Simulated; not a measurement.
A relaxation computed with an electronic-structure code, from input to last step.

```yaml
crystal:
  lattice:
    - [3.4844133773, -5.8628752794, -0.0488217641]
    - [2.1612501427, 5.0989466288, 0.0838600528]
    - [0.056061262, 0.1225662128, 9.2231368937]
  atoms:
    - { symbol: Zr, position: [0.3853944834, 0.2784546271, 0.5954188636] }
    - { symbol: Zr, position: [0.3365704123, 0.6396716069, 0.151904621] }
    - { symbol: Zr, position: [0.8974240175, 0.7922018101, 0.1717066222] }
    - { symbol: Zr, position: [0.1078697351, 0.7249074249, 0.8743922089] }
    - { symbol: Nb, position: [0.8936955105, 0.7387847249, 0.5891014865] }
    - { symbol: Nb, position: [0.6045407209, 0.2274145887, 0.8643019986] }
    - { symbol: Nb, position: [0.1122887147, 0.2333650693, 0.868844242] }
    - { symbol: Nb, position: [0.6142732756, 0.7258169125, 0.8626638722] }
    - { symbol: Ir, position: [0.8477588133, 0.2008428335, 0.6399179881] }
    - { symbol: Ir, position: [0.3335805073, 0.7318576081, 0.6427374682] }
    - { symbol: Ir, position: [0.7099868479, 0.3474529121, 0.3750750166] }
    - { symbol: Ir, position: [0.0851875253, 0.2730432267, 0.3845564713] }
    - { symbol: Pt, position: [0.4052789652, 0.2116848411, 0.1127056132] }
    - { symbol: Pt, position: [0.830186722, 0.2224773577, 0.1025229423] }
    - { symbol: Pt, position: [0.6161412956, 0.7940493828, 0.3958720409] }
    - { symbol: Pt, position: [0.2279969424, 0.8731849032, 0.373278604] }
  symmetry: { detect: false }
basis:
  ecutwfc: 420
kpoints:
  mp_grid: { grid: [4, 5, 3] }
hamiltonian:
  xc: pbe
scf:
  occupations: { method: gaussian, width: 0.1 }
  lower_state_search: "off"
output:
  forces: true
  stress: true
  eigenvalues: true
relax:
  adjacent_minimum: "off"
  f_tol: 0.04
  max_steps: 25
  cell: { stress_tol: 0.3 }
```

```bash
dft run input.yaml --threads 4 --pin off --max-ram 9216MiB --backend cpu --events-out ev --progress --plain --runs-dir out
```

Method: DFT PBE, scalar-relativistic, plane waves, PAW.

Of 9 frames 8 are shown, positions in Å and forces in eV/Å; the SCF threshold varies from step to step. Steps run on the plane waves of an earlier cell, with a Pulay correction in the pressure. The basis is chosen afresh for the last frame, the zero of the energies, and at times for earlier ones too; energy and pressure can step there, also at an unchanged geometry. Where two frames share a geometry here, they differ by under 2 meV/atom and 0.3 GPa. The mark taken_back stands on steps that the optimiser undid.

```xyz
16
Lattice="3.4844 -5.8629 -0.0488 2.1612 5.0989 0.0839 0.0561 0.1226 9.2231" Properties=species:S:1:pos:R:3:forces:R:3 pbc="T T T" step=1 free_energy_over_end_meV_per_atom=3.05 pressure_GPa=0.12
Zr    1.9781   -0.7667    5.4962    0.0354    0.0008   -0.0954
Zr    2.5638    1.3070    1.4382   -0.0204    0.0743    0.0582
Zr    4.8488   -1.2010    1.6063   -0.0167   -0.0439    0.0431
Zr    1.9916    3.1710    8.1202    0.0268    0.0564   -0.0215
Nb    4.7437   -1.4004    5.4517    0.0828   -0.0098   -0.0629
Nb    2.6464   -2.2788    7.9611    0.0205   -0.0568    0.1018
Nb    0.9443    0.6381    8.0276    0.0024   -0.1513    0.1333
Nb    3.7574    0.2052    7.9873   -0.0713    0.0848   -0.0771
Ir    3.4239   -3.8678    5.8775   -0.0860    0.0597    0.0370
Ir    2.7801    1.8547    5.9731    0.0651   -0.0377   -0.0267
Ir    3.2458   -2.3449    3.4538   -0.1256   -0.0300   -0.0321
Ir    0.9085    0.9399    3.5656    0.0518    0.0210    0.0173
Pt    1.8760   -1.2829    1.0375    0.1014    0.0169   -0.0005
Pt    3.3793   -3.7203    0.9237   -0.0276   -0.0003   -0.0567
Pt    3.8852    0.4850    3.6877   -0.0838    0.0098   -0.0166
Pt    2.7025    3.1614    3.5049    0.0452    0.0061   -0.0012
16
Lattice="3.5112 -5.9061 -0.0514 2.1254 5.1054 0.0861 0.0547 0.1262 9.2675" Properties=species:S:1:pos:R:3:forces:R:3 pbc="T T T" step=2 free_energy_over_end_meV_per_atom=4.05 pressure_GPa=-0.60 taken_back
Zr    2.0069   -0.7846    5.4901    0.0110   -0.0412    0.3175
Zr    2.5381    1.3419    1.4682    0.0556   -0.1701   -0.1709
Zr    4.8579   -1.2542    1.6359   -0.1291    0.1528   -0.0778
Zr    1.9696    3.1507    8.1362   -0.1249   -0.0433    0.0174
Nb    4.7704   -1.4355    5.4373   -0.0278    0.0081    0.1034
Nb    2.6581   -2.3045    8.0275   -0.0690    0.0406   -0.1670
Nb    0.9063    0.6002    8.1005    0.0953    0.1821   -0.1689
Nb    3.7006    0.2159    7.9957    0.2476   -0.0831    0.1704
Ir    3.4226   -3.8911    5.9301   -0.0335   -0.0021   -0.0049
Ir    2.7684    1.8441    5.9798   -0.0917   -0.0658    0.0973
Ir    3.2353   -2.3904    3.4634    0.1033    0.0471    0.0820
Ir    0.9013    0.9596    3.6055    0.0273   -0.0024    0.0506
Pt    1.9322   -1.2760    1.0565   -0.0722   -0.0635   -0.1108
Pt    3.3768   -3.7666    0.9237    0.0434    0.0120   -0.0290
Pt    3.8532    0.4567    3.6948    0.0578   -0.0287   -0.0565
Pt    2.6945    3.1674    3.5196   -0.0926    0.0575   -0.0522
16
Lattice="3.5010 -5.8924 -0.0551 2.1343 5.1026 0.0864 0.0502 0.1293 9.2320" Properties=species:S:1:pos:R:3:forces:R:3 pbc="T T T" step=3 free_energy_over_end_meV_per_atom=1.97 pressure_GPa=0.03
Zr    1.9921   -0.7807    5.4918    0.0057   -0.0087    0.0423
Zr    2.5448    1.3222    1.4440    0.0115   -0.0145    0.0282
Zr    4.8401   -1.2281    1.6107   -0.0143    0.0066    0.0136
Zr    1.9671    3.1658    8.1159   -0.0221    0.0013   -0.0019
Nb    4.7551   -1.4221    5.4341    0.0253    0.0086   -0.0086
Nb    2.6458   -2.2920    7.9797    0.0024   -0.0117   -0.0529
Nb    0.9274    0.6194    8.0542    0.0224    0.0030   -0.0573
Nb    3.7305    0.2080    7.9860    0.0162    0.0139   -0.0050
Ir    3.4165   -3.8806    5.8951   -0.0386    0.0386    0.0041
Ir    2.7645    1.8431    5.9703   -0.0166   -0.0321   -0.0180
Ir    3.2331   -2.3709    3.4514   -0.0126   -0.0053    0.0036
Ir    0.9041    0.9547    3.5862    0.0338    0.0096    0.0334
Pt    1.9008   -1.2816    1.0361    0.0064   -0.0158    0.0084
Pt    3.3779   -3.7474    0.9130    0.0007   -0.0036    0.0284
Pt    3.8591    0.4664    3.6813    0.0002   -0.0106   -0.0140
Pt    2.6866    3.1695    3.5036   -0.0203    0.0209   -0.0044
16
Lattice="3.5208 -5.9287 -0.0634 2.1078 5.1112 0.0835 0.0315 0.1319 9.2291" Properties=species:S:1:pos:R:3:forces:R:3 pbc="T T T" step=4 free_energy_over_end_meV_per_atom=1.50 pressure_GPa=-0.20
Zr    2.0052   -0.8143    5.4943   -0.0092   -0.0811   -0.0240
Zr    2.5288    1.3129    1.4531   -0.0591   -0.0465   -0.0410
Zr    4.8339   -1.2539    1.5981    0.0227    0.0083   -0.0247
Zr    1.9238    3.1665    8.0973    0.0389   -0.0275    0.0430
Nb    4.7701   -1.4401    5.4150   -0.0091    0.0486    0.0262
Nb    2.6294   -2.3104    7.9755    0.0229    0.0021    0.0125
Nb    0.9004    0.6146    8.0275    0.0045   -0.0436    0.0162
Nb    3.7002    0.2060    7.9715   -0.0048   -0.0514    0.0458
Ir    3.3784   -3.8734    5.8905   -0.0074    0.0897    0.0247
Ir    2.7050    1.8133    5.9386   -0.0157    0.0356    0.0335
Ir    3.2271   -2.3958    3.4432    0.0134    0.0383   -0.0768
Ir    0.9241    0.9730    3.6323   -0.0034   -0.0016   -0.0168
Pt    1.9077   -1.3000    1.0317   -0.0056    0.0281   -0.0151
Pt    3.3867   -3.7800    0.9107   -0.0224    0.0156   -0.0107
Pt    3.8586    0.4372    3.6677    0.0370    0.0003    0.0192
Pt    2.6624    3.1893    3.4930   -0.0028   -0.0151   -0.0123
16
Lattice="3.5504 -5.9794 -0.0786 2.0715 5.1231 0.0804 0.0019 0.1393 9.1942" Properties=species:S:1:pos:R:3:forces:R:3 pbc="T T T" step=5 free_energy_over_end_meV_per_atom=1.08 pressure_GPa=0.05
Zr    2.0220   -0.8658    5.4718   -0.0152   -0.0589   -0.1050
Zr    2.4985    1.2979    1.4492   -0.0782   -0.1015   -0.0198
Zr    4.8289   -1.2879    1.5625    0.0516    0.0137   -0.0584
Zr    1.8656    3.1590    8.0616    0.0671    0.0216   -0.0194
Nb    4.7911   -1.4547    5.3732   -0.0444    0.0568    0.0640
Nb    2.6079   -2.3341    7.9435    0.0640   -0.0210    0.0438
Nb    0.8602    0.6010    7.9714    0.0074   -0.0779   -0.0093
Nb    3.6585    0.1977    7.9336   -0.0441   -0.0695    0.0441
Ir    3.3320   -3.8505    5.8649    0.0577    0.0937   -0.0131
Ir    2.6229    1.7786    5.8851    0.0271    0.0869    0.0874
Ir    3.2230   -2.4162    3.4061    0.0278    0.0043   -0.1041
Ir    0.9459    0.9965    3.6735   -0.1025   -0.0554   -0.0580
Pt    1.9122   -1.3241    1.0189   -0.0172    0.0814    0.0241
Pt    3.3946   -3.8233    0.9031   -0.0537    0.0290    0.0196
Pt    3.8620    0.4066    3.6333    0.0546    0.0311    0.0777
Pt    2.6257    3.2124    3.4629   -0.0022   -0.0343    0.0262
16
Lattice="3.5556 -5.9858 -0.0795 2.0708 5.1263 0.0836 0.0063 0.1436 9.1805" Properties=species:S:1:pos:R:3:forces:R:3 pbc="T T T" step=6 free_energy_over_end_meV_per_atom=0.46 pressure_GPa=0.02
Zr    2.0225   -0.8686    5.4586    0.0094    0.0085   -0.0688
Zr    2.4914    1.2895    1.4491   -0.0544   -0.0827   -0.0185
Zr    4.8358   -1.2884    1.5588    0.0557    0.0095   -0.0521
Zr    1.8769    3.1617    8.0542    0.0285    0.0571   -0.0155
Nb    4.7941   -1.4448    5.3721   -0.0210    0.0103    0.0494
Nb    2.6214   -2.3357    7.9329    0.0441   -0.0390    0.0301
Nb    0.8706    0.6018    7.9522   -0.0122   -0.0610    0.0155
Nb    3.6701    0.1925    7.9274   -0.0335   -0.0119    0.0028
Ir    3.3477   -3.8376    5.8519    0.0746    0.0379   -0.0258
Ir    2.6378    1.7851    5.8890   -0.0507    0.0047    0.0092
Ir    3.2270   -2.4095    3.3941    0.0139   -0.0289   -0.0502
Ir    0.9373    0.9876    3.6613   -0.0431    0.0099    0.0240
Pt    1.9091   -1.3277    1.0195   -0.0047    0.0619    0.0128
Pt    3.3943   -3.8254    0.9067   -0.0378    0.0150    0.0215
Pt    3.8668    0.4138    3.6335    0.0412    0.0303    0.0465
Pt    2.6198    3.2079    3.4620   -0.0100   -0.0214    0.0193
16
Lattice="3.5764 -6.0092 -0.0922 2.0623 5.1340 0.1002 0.0164 0.1701 9.1429" Properties=species:S:1:pos:R:3:forces:R:3 pbc="T T T" step=7 free_energy_over_end_meV_per_atom=0.54 pressure_GPa=0.28 taken_back
Zr    2.0539   -0.8821    5.4163   -0.0896   -0.0319    0.0045
Zr    2.4501    1.2478    1.4626    0.0841    0.0551   -0.0020
Zr    4.8742   -1.2907    1.5228   -0.1037   -0.0999    0.1136
Zr    1.8787    3.1876    8.0357    0.0804   -0.0572    0.0087
Nb    4.8261   -1.4330    5.3539    0.0178    0.0696    0.0308
Nb    2.6438   -2.3490    7.9048   -0.0567    0.0474   -0.0294
Nb    0.8739    0.6124    7.8968    0.0078   -0.0007    0.0054
Nb    3.6762    0.1969    7.8924    0.0238   -0.0046    0.0249
Ir    3.3842   -3.7728    5.8110   -0.0494   -0.0665    0.0826
Ir    2.6294    1.7626    5.8779    0.0177    0.1261   -0.0108
Ir    3.2516   -2.3834    3.3536   -0.0130    0.0451   -0.0392
Ir    0.9433    1.0080    3.6925    0.0275   -0.0862   -0.0611
Pt    1.9131   -1.3350    1.0145   -0.0086   -0.0782   -0.0428
Pt    3.3826   -3.8434    0.9247    0.0217    0.1027    0.0296
Pt    3.9069    0.4449    3.6357   -0.0019   -0.0513   -0.0658
Pt    2.6133    3.2177    3.4592    0.0424    0.0303   -0.0485
16
Lattice="3.5738 -6.0147 -0.0878 2.0606 5.1387 0.0909 0.0064 0.1573 9.1518" Properties=species:S:1:pos:R:3:forces:R:3 pbc="T T T" step=9 free_energy_over_end_meV_per_atom=0.00 pressure_GPa=-0.14
Zr    2.0344   -0.8754    5.4266    0.0072   -0.0073   -0.0097
Zr    2.4704    1.2643    1.4515   -0.0179   -0.0125    0.0092
Zr    4.8530   -1.3004    1.5382    0.0096   -0.0061    0.0053
Zr    1.8736    3.1739    8.0362    0.0235    0.0249   -0.0115
Nb    4.8103   -1.4392    5.3620   -0.0218   -0.0105    0.0032
Nb    2.6338   -2.3481    7.9066    0.0130   -0.0045    0.0044
Nb    0.8683    0.6028    7.9165   -0.0061   -0.0035   -0.0048
Nb    3.6702    0.1932    7.9019   -0.0050   -0.0128   -0.0271
Ir    3.3699   -3.8176    5.8266    0.0058   -0.0011   -0.0145
Ir    2.6306    1.7844    5.8738   -0.0288   -0.0063    0.0135
Ir    3.2370   -2.4068    3.3693    0.0065    0.0039   -0.0075
Ir    0.9381    0.9946    3.6699    0.0155    0.0064    0.0123
Pt    1.9101   -1.3396    1.0141   -0.0035    0.0197   -0.0115
Pt    3.3904   -3.8412    0.9156    0.0019   -0.0133    0.0167
Pt    3.8900    0.4196    3.6239    0.0073    0.0223    0.0106
Pt    2.6072    3.2161    3.4527   -0.0073    0.0005    0.0115
```

Time: 6.2 min on 4 threads of Arm Neoverse V2 (shared host), peak memory 1.7 GiB.

The k mesh is coarse. Spin–orbit coupling is left out, which can shift energies with elements as heavy as these.